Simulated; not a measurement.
Ga2Se3 under strain — ⁶⁹Ga NMR of the central transition

Cell: an entry of the Crystallography Open Database (COD), relaxed with PBE at fixed cell and then changed (z stretched by 1 %, ions relaxed).

```
CELL_PARAMETERS angstrom
3.33000 -5.82500 0.00000
3.33000 5.82500 0.00000
-2.07131 0.00000 6.39301
ATOMIC_POSITIONS crystal
Ga 0.21849 0.72218 0.99456
Ga 0.72218 0.21849 0.49456
Ga 0.58538 0.41421 0.99799
Ga 0.41421 0.58538 0.49799
Se 0.62420 0.09729 0.10754
Se 0.09729 0.62420 0.60754
Se 0.25046 0.40684 0.11354
Se 0.40684 0.25046 0.61354
Se 0.95089 0.78965 0.13877
Se 0.78965 0.95089 0.63877
```

Atom numbers follow the list; atoms alike are taken as one site, whose name carries the number of the first.

Computed with an electronic-structure code: DFT, PBE, plane waves and PAW, scalar-relativistic, 420 eV cutoff, Γ-centred 8×8×7 k-points, Fermi–Dirac smearing 0.02 eV.

⁶⁹Ga has I = 3/2 and Q = 171.0 mb (Pyykkö 2018); at 28.2 T its Larmor frequency is ν₀ = 289.0 MHz. Only the quadrupole interaction is simulated: positions count from each site's isotropic chemical shift, and shift anisotropy, dipolar and J coupling are left out.

(1) What does the ⁶⁹Ga spectrum (static powder) show for each site?

Results:

(1) 

```json
{"site": "Ga1", "first shell": "4 Se at 2.36–2.48 Å", "C_Q (MHz)": "-18.5", "η": "0.33", "P_Q (MHz)": "18.8", "δ_QIS (ppm)": "-106", "breadth (kHz)": "199"}
{"site": "Ga3", "first shell": "4 Se at 2.36–2.48 Å", "C_Q (MHz)": "-20.9", "η": "0.17", "P_Q (MHz)": "21.0", "δ_QIS (ppm)": "-132", "breadth (kHz)": "227"}
```

δ_QIS = −(ν_Q²/30ν₀²)[I(I+1) − 3/4](1 + η²/3) × 10⁶ ppm with ν_Q = 3|C_Q|/[2I(2I−1)]; it falls as 1/B₀² in ppm, and the breadth as 1/B₀ in kHz.

At Ga1 and Ga3 V_zz points along its shortest bond, to Se (within 4°) in each case.

The relaxation (3 steps) took 100 s of wall time (6.4 min of CPU time) and 2.5 GiB at its peak, on 4 threads of AMD EPYC 9R14 (Zen 4) (x86_64; 16 cores open to the job, memory cap 8.0 GiB, no GPU), a shared host with a load of 0.2 a core.
